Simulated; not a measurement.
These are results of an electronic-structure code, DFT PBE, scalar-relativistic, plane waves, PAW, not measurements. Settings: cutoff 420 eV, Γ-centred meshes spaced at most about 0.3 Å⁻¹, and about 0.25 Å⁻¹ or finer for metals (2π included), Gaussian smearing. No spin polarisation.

These are static total energies at zero pressure.

Question: Which of these relaxed structures of Be3ZnO is the lowest in energy?
A. Space group Cm (No. 8), monoclinic, a = 9.400 Å, b = 2.563 Å, c = 4.475 Å, β = 118.4°. Around Be on its first site lie 2 O at 1.63 Å, 9 Be at 2.37–2.71 Å and 3 Zn at 2.47–2.60 Å; Be on its second site has 1 O at 1.70 Å, 3 Be at 2.31–2.37 Å, 5 Be at 2.56–2.81 Å and 4 Zn at 2.57–2.60 Å; Zn is surrounded by 10 Be at 2.47–2.60 Å, 2 Zn at 2.56 Å and 1 O at 2.64 Å; O is surrounded by 4 Be at 1.63–1.70 Å, 2 O at 2.56 Å and 1 Zn at 2.64 Å; 1 more site not described.
B. Space group R3m (No. 160), trigonal, a = 4.993 Å, c = 7.714 Å. Around Be lie 1 O at 1.55 Å, 2 Be at 2.31 Å, 3 Zn at 2.46–2.55 Å and 2 Be at 2.68 Å; Zn is surrounded by 9 Be at 2.46–2.55 Å and 4 O at 2.91–2.99 Å; O is surrounded by 3 Be at 1.55 Å, 4 Zn at 2.91–2.99 Å and 3 Be at 2.97 Å.
C. Space group P-6m2 (No. 187), hexagonal, a = 4.688 Å, c = 2.538 Å. Be is surrounded by 2 O at 1.87 Å, 4 Be at 2.31–2.38 Å, 2 Zn at 2.34 Å and 2 Be at 2.54 Å; around Zn lie 6 Be at 2.34 Å and 2 Zn at 2.54 Å; O has 6 Be at 1.87 Å.

Answer: A. The next of these, B, lies 207 meV/atom higher. Counting Be or Zn atoms around O (for each partner element, those within 1.25 times its shortest distance or 1.15 times the sum of covalent radii, where it is the nearest in units of that sum or under 1.3): A has O 4; B has O 3; C has O 6. Origin: A, invented, then shaken at random and relaxed again; B and C, invented. Shaken at random and relaxed again, C falls into A, 0.35 eV/atom lower, so it is a saddle point or a shallow minimum.

Cells without such a test can be saddle points. Some types were kept out of the candidates beforehand, so the set may lack a known form.
